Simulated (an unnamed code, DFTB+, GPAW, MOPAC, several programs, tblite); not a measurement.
# What each method gives for TiO2 (2H monolayer)

TiO2 as a 2H monolayer, relaxed with r2SCAN in the unnamed code, was computed with several methods. The sheet's in-plane cell has a = 2.863 Å, b = 2.863 Å (γ = 120.0°), and its outermost atoms lie 2.23 Å apart along the normal. Ti is surrounded by 6 O at 1.99 Å and 6 Ti at 2.86 Å; O is surrounded by 3 Ti at 1.99 Å. Note: simulated data, non-magnetic, for a generated structure that need not be the stable one.

```yaml
crystal:
  lattice:
    - [2.86345, 0.00000, 0.00000]
    - [-1.43172, 2.47982, 0.00000]
    - [0.00000, 0.00000, 29.34337]
  atoms:
    - { symbol: Ti, position: [0.33333, 0.66667, 0.30671] }
    - { symbol: O, position: [0.66667, 0.33333, 0.34476] }
    - { symbol: O, position: [0.66667, 0.33333, 0.26867] }
```
The sheet repeats along a and b alone.

Gaps and times are for a single point on this cell. Times are rough, from shared hosts (Intel Xeon Platinum 8488C), and each method has its own mesh. PM6 (MOPAC), PM7 (MOPAC), GFN1-xTB (tblite), GFN2-xTB (tblite) treat a cluster of cells at its zone centre, which samples few k points: where these miss a band edge, the gap comes out too large for that reason alone. Gaps from k meshes are read at a limited set of points (mesh, symmetry points, PBE's band edges), so each method's own least gap may be somewhat smaller. xTB and the PM methods were fitted mostly to molecules, and can miss a solid's gap by electronvolts. Minimal bases can be far off for gaps. GLLB-SC's gap includes the derivative discontinuity. d marks a direct gap, i an indirect one (no mark: not told apart).

```tsv
method	kind	gap (eV)	atoms computed	processor time
GFN1-xTB (DFTB+)	tight binding	1.72 i	3	–
PM6 (MOPAC)	semi-empirical	1.73	48	–
GFN1-xTB (tblite)	tight binding	1.76	48	–
GFN2-xTB (tblite)	tight binding	1.91	48	–
light PBE (260 eV and a coarse mesh)	light plane-wave	1.17 i	3	2.4 s
PBE	semilocal	1.21 i	3	6.1 s
PBE/single zeta (GPAW)	small basis	0.65 i	3	–
PM7 (MOPAC)	semi-empirical	8.02	48	–
r2SCAN	semilocal	1.54 i	3	16 s
GLLB-SC (GPAW)	model potential	2.86	3	–
```

Against r2SCAN (1.54 eV) and with closed or daggered gaps left aside, the nearest gap at the points sampled is that of GFN1-xTB (DFTB+) (+0.18 eV) and the farthest that of PM7 (MOPAC) (+6.48 eV). r2SCAN is only a yardstick of convenience: semilocal gaps usually lie below measured ones, which GLLB-SC and hybrids aim to mend.
